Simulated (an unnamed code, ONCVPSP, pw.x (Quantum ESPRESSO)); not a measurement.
## From atom to crystal: ONCV potential for W

| Property | Result |
| --- | --- |
| Element | W |
| Generator | ONCVPSP 4.0.1.1 (patched build) |
| Type | optimised norm-conserving Vanderbilt (ONCV) |
| Functional | PBE |
| Relativity | scalar-relativistic |
| Frozen core | [Xe] 4f14 |
| Valence charge | 6 |
| Reference configuration | 5d4 6s2 |
| Partial waves | 6s: rc 2.75 bohr, ncon 3, nbas 6, qcut 2 1/bohr, 3 projectors, debl 2.4 Ha; p scattering state at 0.02 Ha: rc 2.95 bohr, ncon 3, nbas 8, qcut 2.8 1/bohr, 2 projectors, debl 2.7 Ha; 5d: rc 1.70 bohr, ncon 5, nbas 8, qcut 6.7 1/bohr, 1 projector; f scattering state at 0.36 Ha: rc 2.70 bohr, ncon 4, nbas 7, qcut 4.1 1/bohr, 2 projectors, debl 4 Ha |
| Local potential | polynomial inside 1.70 bohr (lpopt 3, dvloc0 3 Ha) |
| Core correction | none |

In the p channel the program set the typed energies aside and used 0.050, 2.750 Ha.

Atomic tests: cutoffs needed: 14 Ha and 17 Ha (the cutoffs (Ha) at which the residual kinetic energy of the hardest occupied pseudo-wave falls to 1 and 0.1 mHa per electron); ghost test: no bound ghost flagged; GHOST(+) flagged for p at 90.8 eV, s at 157.6 eV; largest excitation error: +69 meV (all-electron minus pseudo) for 5d3 6s0, out of 4 test configurations.

Crystal test: fcc W in pw.x 7.5, no spin, 14³ k-points, Fermi–Dirac smearing 0.01 Ry, cutoffs 40/160 Ry. The reference is all-electron LAPW (unnamed code) with the same functional, mesh and smearing; V0 and B0 come from Birch–Murnaghan fits to the pressures at five volumes. Errors are pseudo minus all-electron; Δ is the rms difference of the E(V) curves that follow from these fits, minima aligned, over ±6 % about the mean V0. Mesh and smearing are coarse, so the numbers serve the comparison and aren't converged zero-temperature values; the lattice is a test structure that the element need not adopt.

```json
{"V (Å³/atom)": "15.654", "P all-electron (GPa)": "15.90", "P pseudo (GPa)": "13.26"}
{"V (Å³/atom)": "16.066", "P all-electron (GPa)": "7.42", "P pseudo (GPa)": "5.29"}
{"V (Å³/atom)": "16.478", "P all-electron (GPa)": "-0.06", "P pseudo (GPa)": "-1.77"}
{"V (Å³/atom)": "16.890", "P all-electron (GPa)": "-6.66", "P pseudo (GPa)": "-8.00"}
{"V (Å³/atom)": "17.302", "P all-electron (GPa)": "-12.47", "P pseudo (GPa)": "-13.51"}
```

All-electron: a0 = 4.039 Å (V0 = 16.47 Å³/atom), B0 = 280.9 GPa.

Pseudopotential: mean pressure error (GPa): -1.78; a0 (Å): 4.031; a0 error (%): -0.21; B0 error (%): -3.2; Δ (meV/atom): 6.6. The largest radius (2.95 bohr) exceeds half the bond length (2.70 bohr), so the spheres overlap, which is one possible source of error among others.

Question: At the middle volume, how do free energy and pressure move when the wave cutoff is lowered (ecutrho kept at four times it)?

Answer:

```csv
cutoff (Ry),shift of F (meV/atom),shift of P (GPa)
18,+1898.0,-56.05
24,+391.3,-18.37
32,+21.1,-1.76
```

Input at the middle volume:

```
&control
  calculation='scf', prefix='x', pseudo_dir='./', outdir='./tmp', tstress=.true., disk_io='low'
/
&system
  ibrav=0, nat=1, ntyp=1, ecutwfc=40, ecutrho=160, nbnd=10,
  occupations='smearing', smearing='fd', degauss=0.01
/
&electrons
  conv_thr=1e-09, mixing_beta=0.4, electron_maxstep=70
/
ATOMIC_SPECIES
W 1.0 W.UPF
CELL_PARAMETERS angstrom
  0.00000000 2.01972156 2.01972156
  2.01972156 0.00000000 2.01972156
  2.01972156 2.01972156 0.00000000
ATOMIC_POSITIONS crystal
W 0.0000 0.0000 0.0000
K_POINTS automatic
14 14 14 0 0 0
```

```bash
pw.x < W.scf.in > W.scf.out
```

Lines of the output:

```
Message from routine setup:
     using ibrav=0 with symmetry is DISCOURAGED, use correct ibrav instead
     lattice parameter (alat)  =       5.3977  a.u.
     unit-cell volume          =     111.1991 (a.u.)^3
     number of electrons       =         6.00
     number of Kohn-Sham states=           10
     kinetic-energy cutoff     =      40.0000  Ry
     charge density cutoff     =     160.0000  Ry
     scf convergence threshold =      1.0E-09
     Exchange-correlation= PBE
     number of k points=   104  Fermi-Dirac smearing, width (Ry)=  0.0100
     iteration #  1     ecut=    40.00 Ry     beta= 0.40
     total energy              =     -15.43847970 Ry
     estimated scf accuracy    <       0.04291629 Ry
     iteration #  2     ecut=    40.00 Ry     beta= 0.40
     total energy              =     -15.43666745 Ry
     estimated scf accuracy    <       0.00808265 Ry
     iteration #  3     ecut=    40.00 Ry     beta= 0.40
     total energy              =     -15.43778777 Ry
     estimated scf accuracy    <       0.00014338 Ry
     iteration #  4     ecut=    40.00 Ry     beta= 0.40
     total energy              =     -15.43781955 Ry
     estimated scf accuracy    <       0.00001217 Ry
     iteration #  5     ecut=    40.00 Ry     beta= 0.40
     total energy              =     -15.43782262 Ry
     estimated scf accuracy    <       0.00000268 Ry
     iteration #  6     ecut=    40.00 Ry     beta= 0.40
     total energy              =     -15.43782307 Ry
     estimated scf accuracy    <          5.0E-09 Ry
     iteration #  7     ecut=    40.00 Ry     beta= 0.40
     total energy              =     -15.43782309 Ry
     estimated scf accuracy    <          1.8E-09 Ry
     iteration #  8     ecut=    40.00 Ry     beta= 0.40
     the Fermi energy is    14.3688 ev
!    total energy              =     -15.43782309 Ry
     estimated scf accuracy    <          7.8E-11 Ry
     smearing contrib. (-TS)   =      -0.00530794 Ry
     The total energy is F=E-TS. E is the sum of the following terms:
     one-electron contribution =      10.05134603 Ry
     hartree contribution      =       0.17662318 Ry
     xc contribution           =      -4.03785951 Ry
     ewald contribution        =     -21.62262486 Ry
     convergence has been achieved in   8 iterations
          total   stress  (Ry/bohr**3)                   (kbar)     P=      -17.68
```

The run at the middle volume (104 k-points, 8 iterations) took about 14 s on one core of a shared host (Neoverse-N1, 64 threads, 124 GiB, load 53).
